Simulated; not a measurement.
## Two states of NiF$_{2}$

```
Ni F
1.0
     4.74286    0.00000    0.00000
     0.00000    4.74286    0.00000
     0.00000    0.00000    3.11773
Ni F
2 4
Direct
  0.00000 0.00000 0.00000
  0.50000 0.50000 0.50000
  0.30400 0.30400 0.00000
  0.69600 0.69600 0.00000
  0.80400 0.19600 0.50000
  0.19600 0.80400 0.50000
```

Method: r2SCAN; PAW, plane waves to 500 eV, 5×5×8 Γ-centred mesh, fermi-dirac occupations (width 0.0665 eV), atoms fixed.

State A: Ni1 up, Ni2 down (collinear spin). State B: Ni1 up, Ni2 up (collinear spin).

Question: Which state is lower, and how do they differ?

Answer: State A is lower by 9.2 meV an atom at zero smearing.

```csv
state,free energy (meV/atom),largest moment in a small sphere (μB),net moment (μB/cell),gap on mesh (eV),pressure (GPa),largest force (eV/Å)
A,0.0,1.72,0.00,3.03,-6.6,0.03
B,9.2,1.75,4.00,2.50,-6.2,0.05
```

Origin: a known structure type with other elements, at an estimated volume, so it need not be a known compound. Caveats: gaps of Fe, Co and Ni magnets come out low on these datasets; an odd or shifted mesh can miss the band edges, so this level's true gap may be smaller.

Time and hardware: of two timed runs behind this (inputs of 6 atoms), the shorter needed 45 s of wall time and the longer 59 s, on one thread (processor not recorded). The program was a development build.
